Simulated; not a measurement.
NaAcO2 in the NaFeO2-type structure

Level of theory: DFT, PBEsol, scalar-relativistic, no spin polarisation; plane waves to 600 eV with PAW datasets, Γ-centred 8×8×8 mesh; PAW files: the program's generated set soft_2.

```
CELL_PARAMETERS angstrom
1.89224 1.09249 5.58817
-1.89224 1.09249 5.58817
0.00000 -2.18497 5.58817
ATOMIC_POSITIONS crystal
Na 0.50000 0.50000 0.50000
Ac 0.00000 0.00000 0.00000
O 0.25972 0.25972 0.25972
O 0.74028 0.74028 0.74028
```

The structure was built from a prototype; whether the compound forms in it isn't claimed.

Masses typed (u): Ac 227.0.

Question: What is the high-frequency dielectric tensor ε∞ (density-functional perturbation theory, local fields included)?

Answer: 
```
4.12 0.00 0.00
0.00 4.12 0.00
0.00 0.00 3.24
```

Question: What is the static dielectric tensor, the lattice's part included?

Answer: 
```
26.49  0.00  0.00
 0.00 26.49  0.00
 0.00  0.00 13.19
```

Question: Give the Born effective charges (a third of the trace, site by site).

Answer: Na 1.16; Ac 3.71; O -2.43 e.

Question: List the optical modes at the zone centre without the LO–TO term, with degeneracy and infrared intensity.

Answer: 
| ω (cm⁻¹) | degeneracy | IR intensity ((D/Å)²/u) |
| --- | --- | --- |
| 80 | 2 | 3.00 |
| 177 | 1 | 7.93 |
| 214 | 2 | 45.18 |
| 265 | 1 | 4.89 |
| 283 | 2 | 0.00 |
| 391 | 1 | 0.00 |

The principal values of ε∞, 3.24, 4.12, give refractive indices of 1.80, 2.03 below the gap, so the crystal is birefringent.

The mean Born charge of Ac is 3.71 against a formal +3. It exceeds the formal charge because moving the ion changes its mixing with the anions' p states, and electrons flow along the bond.

Semilocal functionals make the gap too small and so ε∞ somewhat too large. Spin–orbit coupling, which matters for such heavy elements, is left out.

Wall times: PBEsol single point (4 atoms), 66 s; PBEsol phonon run, 9.8 min. They ran on 4 threads (processor not recorded). This isn't a like-for-like benchmark. The program was a development build.
